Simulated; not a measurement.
# What strain does to AgAlS2 (ordering on wurtzite)

AgAlS2, ordered on the wurtzite lattice (P3m1) with 4 atoms a cell, relaxed with r2SCAN in a PAW code. Space group P3m1 (No. 156), trigonal; a = 3.812 Å, c = 6.780 Å in the conventional setting, 21.33 Å³ an atom. Ag is surrounded by 4 S at 2.50–2.52 Å; Al is surrounded by 4 S at 2.12–2.40 Å; S is surrounded by 3 Al at 2.40 Å and 1 Ag at 2.50 Å; S is surrounded by 1 Al at 2.12 Å and 3 Ag at 2.52 Å.

The axes x, y and z are those of this cell:
```
CELL_PARAMETERS angstrom
3.81234 0.00000 0.00000
-1.90617 3.30159 0.00000
0.00000 0.00000 6.77987
ATOMIC_POSITIONS crystal
Ag 0.33333 0.66667 0.01345
Al 0.66667 0.33333 0.52115
S 0.33333 0.66667 0.38185
S 0.66667 0.33333 0.83355
```

Unstrained: The r2SCAN gap is direct at Γ: 0.597 eV. With HSE06 the gap is 1.030 eV and direct, at Γ. Meshes: r2SCAN 12×12×4, HSE06 6×6×4. Strains are changes of length per length. After each strain the atoms were relaxed again with r2SCAN within the symmetry that the strain leaves, so tilts or polar shifts that break it weren't tested; points keep the names that they have in the unstrained zone. No spin polarisation. The prototype was imposed, so other structures may be more stable.

Changes of the least gap in eV (an overlap counts as a negative gap):
```json
{"strain": "epitaxial -2.5 % in the xy plane, free normal strain +1.85 %", "volume change (%)": "-3.2", "space group": "P3m1", "r2SCAN": "+0.162", "HSE06": "+0.167", "energy rise, r2SCAN (meV/atom)": "7.9"}
{"strain": "epitaxial -3.0 % in the xy plane, free normal strain +2.21 %", "volume change (%)": "-3.8", "space group": "P3m1", "r2SCAN": "+0.177", "HSE06": "+0.185", "energy rise, r2SCAN (meV/atom)": "11.5"}
{"strain": "uniaxial -0.5 % along z", "volume change (%)": "-0.5", "space group": "P3m1", "r2SCAN": "+0.009", "HSE06": "+0.007", "energy rise, r2SCAN (meV/atom)": "0.2"}
```

Epitaxial -2.5 % in the xy plane, free normal strain +1.85 %. HSE06: the gap goes from 1.030 to 1.197 eV (+0.167 eV). Stress change with r2SCAN, compression positive: xx +2.45, yy +2.45, zz -0.02 GPa.

Epitaxial -3.0 % in the xy plane, free normal strain +2.21 %. HSE06: the gap goes from 1.030 to 1.215 eV (+0.185 eV). Stress change with r2SCAN, compression positive: xx +2.99, yy +2.99, zz -0.01 GPa.

Uniaxial -0.5 % along z, other directions held. HSE06: the gap goes from 1.030 to 1.037 eV (+0.007 eV). Stress change with r2SCAN, compression positive: xx +0.25, yy +0.25, zz +0.68 GPa.

Spin-orbit coupling is left out.

The meshes of the hybrids are coarse, so their gaps aren't converged to the digits shown.

Wall-clock times with 4 atoms in the input: r2SCAN single point (4 runs), 28 to 33 s each; HSE06 single point (4 runs), 5.6 to 7.8 min each. They ran on 2 threads (processor not recorded). The times give a sense of scale, and aren't a controlled comparison. The program was a development build.
